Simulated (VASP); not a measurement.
# Si (Fd-3m) in VASP: further runs

The runs below take Si through elastic constants, phonons, dielectric tensor, with PBE, r2SCAN, PBEsol.

Everything below comes from runs of VASP 6.6.1. Logs are shortened: lines on timing, memory, paths and dates and some standing lists are left out, and cuts for length are marked.

### Step 1. Starting point

Symmetry: Fd-3m, No. 227, cubic system. The conventional cell has a = 5.469 Å, b = 5.469 Å, c = 5.469 Å, α = 90.00°, β = 90.00°, γ = 90.00°. Si (site symmetry -43m) is surrounded by 4 Si at 2.37 Å.

### Step 2. Elastic constants, PBE

File POSCAR:

```
Si
1.0
    0.0000000000      2.7342968687      2.7342968687
    2.7342968687      0.0000000000      2.7342968687
    2.7342968687      2.7342968687      0.0000000000
  Si
     2
Direct
     0.7500000000000000    0.7500000000000000    0.7500000000000000
     0.5000000000000000    0.5000000000000000    0.5000000000000000
```

File INCAR.step1:

```
SYSTEM = Si
PREC = Accurate ; ENCUT = 600
EDIFF = 1E-8 ; ISMEAR = 0
SIGMA = 0.03 ; LREAL = .False.
LASPH = .True. ; NELM = 80
ALGO = Normal ; ISIF = 3
LWAVE = .False. ; LCHARG = .False.
GGA = PE ; IBRION = 2
NSW = 40 ; EDIFFG = -0.002
```

File INCAR.step2:

```
SYSTEM = Si
PREC = Accurate ; ENCUT = 600
EDIFF = 1E-8 ; ISMEAR = 0
SIGMA = 0.03 ; LREAL = .False.
LASPH = .True. ; NELM = 80
ALGO = Normal ; ISIF = 3
LWAVE = .False. ; LCHARG = .False.
GGA = PE ; IBRION = 6
NFREE = 2 ; POTIM = 0.015
NSW = 1
```

File KPOINTS:

```
regular mesh
0
Gamma
  10 10 10
  0 0 0
```

Potentials or basis: VASP PAW PBE potentials, release 64 (Si).

The run is started by

```bash
cat potpaw_PBE.64/Si/POTCAR > POTCAR
cp INCAR.step1 INCAR
mpirun -np 1 vasp_std > vasp.out
cp CONTCAR POSCAR
cp INCAR.step2 INCAR
mpirun -np 1 vasp_std > vasp.out
```

OUTCAR:

```text
SYSTEM = Si
   PREC = Accurate
   ENCUT = 600
   EDIFF = 1E-8
   ISMEAR = 0
   LREAL = .False.
   LASPH = .True.
   NELM = 80
   ISIF = 3
   GGA = PE
   IBRION = 6
   NFREE = 2
   POTIM = 0.015
   NSW = 1

 ion  position               nearest neighbor table
   1  0.750  0.750  0.750-   2 2.37   2 2.37   2 2.37   2 2.37
   2  0.500  0.500  0.500-   1 2.37   1 2.37   1 2.37   1 2.37

  LATTYP: Found a face centered cubic cell.
 ALAT       =     5.4685937374

  Lattice vectors:

 A1 = (   0.0000000000,   2.7342968687,   2.7342968687)
 A2 = (   2.7342968687,   0.0000000000,   2.7342968687)
 A3 = (   2.7342968687,   2.7342968687,   0.0000000000)

Analysis of symmetry for initial positions (statically):
=====================================================================
 Subroutine PRICEL returns:
 Original cell was already a primitive cell.

 Routine SETGRP: Setting up the symmetry group for a
 face centered cubic supercell.

 Subroutine GETGRP returns: Found 48 space group operations
 (whereof 24 operations were pure point group operations)
 out of a pool of 48 trial point group operations.

The static configuration has the point symmetry T_d .
 The point group associated with its full space group is O_h .

Analysis of symmetry for dynamics (positions and initial velocities):
=====================================================================
 Subroutine PRICEL returns:
 Original cell was already a primitive cell.

 Routine SETGRP: Setting up the symmetry group for a
 face centered cubic supercell.

 Subroutine GETGRP returns: Found 48 space group operations
 (whereof 24 operations were pure point group operations)
 out of a pool of 48 trial point group operations.

The dynamic configuration has the point symmetry T_d .
 The point group associated with its full space group is O_h .

 Subroutine INISYM returns: Found 48 space group operations
 (whereof 24 operations are pure point group operations),
 and found     1 'primitive' translations

----------------------------------------------------------------------------------------

                                     Primitive cell

  volume of cell :      40.8853

  direct lattice vectors                    reciprocal lattice vectors
     0.000000000  2.734296869  2.734296869    -0.182862368  0.182862368  0.182862368
     2.734296869  0.000000000  2.734296869     0.182862368 -0.182862368  0.182862368
     2.734296869  2.734296869  0.000000000     0.182862368  0.182862368 -0.182862368

  length of vectors
     3.866879715  3.866879715  3.866879715     0.316726912  0.316726912  0.316726912

  position of ions in fractional coordinates (direct lattice)
     0.750000000  0.750000000  0.750000000
     0.500000000  0.500000000  0.500000000

  ion indices of the primitive-cell ions
   primitive index   ion index
                 1           1
                 2           2

----------------------------------------------------------------------------------------

 KPOINTS: regular mesh

Automatic generation of k-mesh.
 Grid dimensions read from file:
 generate k-points for:   10   10   10
[... 106 lines left out ...]

 Free energy of the ion-electron system (eV)
  ---------------------------------------------------
  ext. energy  EPLUGINS =         0.00000000
  ---------------------------------------------------
  free energy    TOTEN  =       -10.84933446 eV

  energy without entropy =      -10.84933446  energy(sigma->0) =      -10.84933446

------------------------ aborting loop because EDIFF is reached ----------------------------------------

  FORCE on cell =-STRESS in cart. coord.  units (eV):
  Direction    XX          YY          ZZ          XY          YZ          ZX
  --------------------------------------------------------------------------------------
  -------------------------------------------------------------------------------------
  Total        0.0018309      0.0018309      0.0018309     -0.0000000     -0.0000000     -0.0000000
  in kB        0.0717496      0.0717496      0.0717496     -0.0000000     -0.0000000     -0.0000000
  external PRESSURE =       0.0717496 kB  Pullay stress =       0.0000000 kB
[... 89 lines left out ...]
  FREE ENERGIE OF THE ION-ELECTRON SYSTEM (eV)
  ---------------------------------------------------
  free  energy   TOTEN  =       -10.8448815724 eV

  energy  without entropy=      -10.8448815724  energy(sigma->0) =      -10.84488157

[... ionic steps 4 to 12 ...]

--------------------------------------- Ionic step       13  -------------------------------------------

 number of electron       8.0000000 magnetization

------------------------ aborting loop because EDIFF is reached ----------------------------------------
[... 67 lines left out ...]
--------------------------------------- Ionic step       15  -------------------------------------------

 number of electron       8.0000000 magnetization

 Free energy of the ion-electron system (eV)
  ---------------------------------------------------
  ext. energy  EPLUGINS =         0.00000000
  ---------------------------------------------------
  free energy    TOTEN  =       -10.84786743 eV

  energy without entropy =      -10.84786743  energy(sigma->0) =      -10.84786743

 E-fermi :   5.8034     XC(G=0):  -9.3274

 val. band max:        5.6887081957   @ k =   0.0000   0.0000   0.0000
 cond. band min:       6.2326820993   @ k =   0.0000   0.4000   0.4000
 fundamental gap:      0.5439739037
 Fermi energy:         5.8034248408

 k-point     1 :       0.0000    0.0000    0.0000
  band No.  band energies     occupation
      1      -6.1985      2.00000
      2       5.5451      2.00000
      3       5.6174      2.00000
      4       5.6887      2.00000
      5       8.1310      0.00000
      6       8.1729      0.00000
      7       8.2165      0.00000
      8       8.7514      0.00000
[... 243 lines left out ...]
 k-point    24 :       0.4000    0.3000    0.0000
  band No.  band energies     occupation
      1      -4.0726      2.00000
      2       0.2064      2.00000
      3       2.8421      2.00000
      4       3.2324      2.00000
      5       6.6899      0.00000
      6       7.8807      0.00000
      7      12.4793      0.00000
      8      12.6380      0.00000

 [... further k-points ...]
[... 5 lines left out ...]
  --------------------------------------------------------------------------------------
  -------------------------------------------------------------------------------------
  Total        0.0014362      0.0049084      0.0049084      0.0000000      0.1353353      0.0000000
  in kB        0.0562804      0.1923443      0.1923443      0.0000000      5.3034030      0.0000000
  external PRESSURE =       0.1469897 kB  Pullay stress =       0.0000000 kB
[... 17 lines left out ...]
  FREE ENERGIE OF THE ION-ELECTRON SYSTEM (eV)
  ---------------------------------------------------
  free  energy   TOTEN  =       -10.8478674346 eV

  energy  without entropy=      -10.8478674346  energy(sigma->0) =      -10.84786743

 INTERNAL STRAIN TENSORS FROM STRAINED CELLS
 ============================================

 INTERNAL STRAIN TENSOR FOR ION    1 for displacements in x,y,z  (eV/Angst):
          X           Y           Z          XY          YZ          ZX
  --------------------------------------------------------------------------------
  x     0.00000     0.00000    -0.00000     0.00000    -9.03584    -0.00000
  y    -0.00000    -0.00000    -0.00000     0.00000     0.00000    -9.03571
  z     0.00000     0.00000     0.00000    -9.03590     0.00000    -0.00000

 INTERNAL STRAIN TENSORS FROM DISPLACED ATOMS
 ============================================

 INTERNAL STRAIN TENSOR FOR ION    1 for displacements in x,y,z  (eV/Angst):
          X           Y           Z          XY          YZ          ZX
  --------------------------------------------------------------------------------
  x     0.00000     0.00000     0.00000     0.00000    -9.02970     0.00000
  y     0.00000     0.00000     0.00000     0.00000     0.00000    -9.02970
  z     0.00000     0.00000     0.00000    -9.02970     0.00000     0.00000

 INTERNAL STRAIN TENSOR FOR ION    2 for displacements in x,y,z  (eV/Angst):
          X           Y           Z          XY          YZ          ZX
  --------------------------------------------------------------------------------
  x    -0.00000    -0.00000    -0.00000     0.00000     9.02970     0.00000
  y    -0.00000    -0.00000    -0.00000     0.00000     0.00000     9.02970
  z    -0.00000    -0.00000    -0.00000     9.02970     0.00000     0.00000

 Eigenvectors and eigenvalues of the dynamical matrix
 ----------------------------------------------------

   1 f  =   15.064931 THz    94.655751 2PiTHz  502.511995 cm-1    62.303519 meV
             X         Y         Z           dx          dy          dz
      4.101445  4.101445  4.101445     0.000000   -0.707107    0.000000
      2.734297  2.734297  2.734297     0.000000    0.707107    0.000000
[... 21 lines left out ...]
   6 f  =    0.000000 THz     0.000000 2PiTHz    0.000000 cm-1     0.000000 meV
             X         Y         Z           dx          dy          dz
      4.101445  4.101445  4.101445     0.000000    0.000000    0.707107
      2.734297  2.734297  2.734297     0.000000    0.000000    0.707107

--------------------------------------------------------------------------------------------------------

 ELASTIC MODULI CONTR FROM IONIC RELAXATION (kBar)
 Direction    XX          YY          ZZ          XY          YZ          ZX
 --------------------------------------------------------------------------------
 XX          -0.0000     -0.0000     -0.0000      0.0000      0.0000      0.0000
 YY          -0.0000     -0.0000     -0.0000      0.0000      0.0000      0.0000
 ZZ          -0.0000     -0.0000     -0.0000      0.0000      0.0000      0.0000
 XY           0.0000      0.0000      0.0000   -245.0267      0.0000      0.0000
 YZ           0.0000      0.0000      0.0000      0.0000   -245.0267      0.0000
 ZX           0.0000      0.0000      0.0000      0.0000      0.0000   -245.0267
 --------------------------------------------------------------------------------

 TOTAL ELASTIC MODULI (kBar)
 Direction    XX          YY          ZZ          XY          YZ          ZX
 --------------------------------------------------------------------------------
 XX        1532.4617    568.6008    568.6008     -0.0000      0.0000      0.0000
 YY         568.6008   1532.4617    568.6008     -0.0000      0.0000      0.0000
 ZZ         568.6008    568.6008   1532.4617      0.0000      0.0000      0.0000
 XY          -0.0000     -0.0000      0.0000    748.0478      0.0000      0.0000
 YZ           0.0000      0.0000      0.0000      0.0000    748.0478      0.0000
 ZX           0.0000      0.0000      0.0000      0.0000      0.0000    748.0478
 --------------------------------------------------------------------------------
```

It took 7.2 min on 1 thread of Intel Xeon Platinum 8259CL at 2.50GHz (Skylake/Cascade Lake), shared host; peak memory 0.3 GiB.

What came out:

```yaml
Elastic_constants_C11_C12_C44: 153, 57, 75 GPa
Voigt_bulk_modulus: 89 GPa
Highest_phonon_frequency_at_Γ: 503 cm⁻¹
```

Phonon frequencies in cm⁻¹ (negative: imaginary):
```
              q point        frequencies
(0.000, 0.000, 0.000)  0 0 0 503 503 503
```

Elastic tensor in Voigt notation (GPa, in the Cartesian axes of the cell as first typed):
```
153  57  57   0   0   0
 57 153  57   0   0   0
 57  57 153   0   0   0
  0   0   0  75   0   0
  0   0   0   0  75   0
  0   0   0   0   0  75
```

Clamped-ion elastic tensor (GPa):
```
153  57  57   0   0   0
 57 153  57   0   0   0
 57  57 153   0   0   0
  0   0   0  99   0   0
  0   0   0   0  99   0
  0   0   0   0   0  99
```

### Step 3. Elastic constants, r2SCAN

This run uses another cell than the first one, of 18.78 Å³/atom, 0.919 times its volume.

File POSCAR:

```
Si
1.0
   -0.0000000000      2.6581074041      2.6581074041
    2.6581074041      0.0000000000      2.6581074041
    2.6581074041      2.6581074041      0.0000000000
  Si
     2
Direct
     0.7500000000000000    0.7500000000000000    0.7500000000000000
     0.5000000000000000    0.5000000000000000    0.5000000000000000
```

File INCAR.step1:

```
PREC     = Accurate       # precision mode
ENCUT    = 600            # plane-wave cutoff, eV
EDIFF    = 1E-8           # SCF threshold, eV
ISMEAR   = 0              # smearing method
SIGMA    = 0.03           # smearing width, eV
LREAL    = F              # projectors in reciprocal space
LASPH    = T              # aspherical terms in the spheres
NELM     = 80             # most SCF steps
ALGO     = Normal         # electronic algorithm
ISIF     = 3              # what is computed and relaxed
LWAVE    = F              # write WAVECAR
LCHARG   = F              # write CHGCAR
METAGGA  = R2SCAN         # meta-GGA
LMIXTAU  = T            
PSTRESS  = 77.5         
IBRION   = 2              # ionic algorithm
NSW      = 40             # ionic steps
EDIFFG   = -0.002         # ionic threshold
```

File INCAR.step2:

```
PREC     = Accurate       # precision mode
ENCUT    = 600            # plane-wave cutoff, eV
EDIFF    = 1E-8           # SCF threshold, eV
ISMEAR   = 0              # smearing method
SIGMA    = 0.03           # smearing width, eV
LREAL    = F              # projectors in reciprocal space
LASPH    = T              # aspherical terms in the spheres
NELM     = 80             # most SCF steps
ALGO     = Normal         # electronic algorithm
ISIF     = 3              # what is computed and relaxed
LWAVE    = F              # write WAVECAR
LCHARG   = F              # write CHGCAR
METAGGA  = R2SCAN         # meta-GGA
LMIXTAU  = T            
PSTRESS  = 77.5         
IBRION   = 6              # ionic algorithm
NFREE    = 2            
POTIM    = 0.015          # step
NSW      = 1              # ionic steps
```

File KPOINTS:

```
Automatic mesh
0
Gamma
  10 10 10
```

Potentials or basis: VASP PAW PBE potentials, release 64 (Si).

The run is started by

```bash
cat potpaw_PBE.64/Si/POTCAR > POTCAR
cp INCAR.step1 INCAR
mpirun -np 1 vasp_std > vasp.out
cp CONTCAR POSCAR
cp INCAR.step2 INCAR
mpirun -np 1 vasp_std > vasp.out
```

Wall time 42 min (1 thread of Intel Xeon Platinum 8488C (Sapphire Rapids), shared host); peak memory 0.28 GiB.

It converged, with:

```yaml
Elastic_constants_C11_C12_C44: 200, 93, 87 GPa
Voigt_bulk_modulus: 129 GPa
Highest_phonon_frequency_at_Γ: 555 cm⁻¹
```

Phonon frequencies in cm⁻¹ (negative: imaginary):
```
              q point        frequencies
(0.000, 0.000, 0.000)  0 0 0 555 555 555
```

Elastic tensor in Voigt notation (GPa, in the Cartesian axes of the cell as first typed):
```
200  93  93   0   0   0
 93 200  93   0   0   0
 93  93 200   0   0   0
  0   0   0  87   0   0
  0   0   0   0  87   0
  0   0   0   0   0  87
```

Clamped-ion elastic tensor (GPa):
```
200  93  93   0   0   0
 93 200  93   0   0   0
 93  93 200   0   0   0
  0   0   0 131   0   0
  0   0   0   0 131   0
  0   0   0   0   0 131
```

On the elastic constants: the cell is under a pressure of 7.8 GPa, the mean of the first three numbers on OUTCAR's first "in kB" line. That line isn't among those quoted here. By the convention of its IBRION = 6 tables, VASP leaves the pressure out of the nine constants of the upper-left block (C11, C12, …, C33). The slopes of stress against strain, which give the moduli and decide stability, include it. So 7.8 GPa was added to those nine, and the others, such as C44, are unchanged. That makes C11 200 GPa in place of 192, and the Voigt bulk modulus 129 GPa in place of 121.

Caveat: the PAW data sets were made with another functional, which shifts forces and pressure a little.

(Part 1 of 2 ends here.)
